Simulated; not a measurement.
A strain series on RbH (CsCl type): uniaxial along [111], other directions held

RbH (CsCl type), relaxed with r2SCAN in a plane-wave code, then strained (uniaxial along [111], other directions held; changes of length per length, axes as in the cell below) with the atoms relaxed again within the symmetry that is left. It is cubic, Pm-3m (No. 221); a = 3.568 Å in the conventional setting, 22.72 Å³ an atom. Rb is surrounded by 8 H at 3.09 Å; H is surrounded by 8 Rb at 3.09 Å. Simulation only: spin-unpolarised, and no claim that this is the phase found in nature.

```
Rb H
1.0
     3.56842    0.00000    0.00000
     0.00000    3.56842    0.00000
     0.00000    0.00000    3.56842
Rb H
1 1
Cartesian
  0.0000 0.0000 0.0000
  1.7842 1.7842 1.7842
```

Gaps are the least over each mesh (PBE 8×8×8, r2SCAN 8×8×8, HSE06 6×6×6 when unstrained) and the special points, which keep their unstrained names; stress is the change from the unstrained cell, compression positive.

```tsv
strain (%)	gap, PBE (eV)	gap, r2SCAN (eV)	gap, HSE06 (eV)	edges, HSE06	stress along the strain, r2SCAN (GPa)	energy rise, r2SCAN (meV/atom)
-3.87	2.429	3.010	3.391	R → X	+1.18	3.1
0.0	2.370	2.942	3.317	R → X	0.00	0.0
+3.44	2.318	2.881	3.254	R → X	-0.65	1.6
+4.44	2.304	2.864	3.237	R → X	-0.78	2.6
```

Between zero and the nearest strains the slope of the HSE06 gap against strain is -0.019 eV per percent for negative and -0.018 for positive strain.

The meshes of the hybrids are coarse, so their gaps aren't converged to the digits shown.

Run times: 15 timed runs behind this (inputs of 2 atoms) took 0.69 to 59 s of wall time each (median 3.9 s), on 2 to 4 threads (processor not recorded). Among them: PBE band structure, 1.4 s on 2 threads; r2SCAN single point (4 runs), 1.7 to 3.9 s each on 2 to 4 threads; PBE relaxation, 5.8 s on 2 threads; HSE06 single point (4 runs), 15 to 59 s each on 2 to 4 threads. This isn't a like-for-like benchmark. The program was a development build.
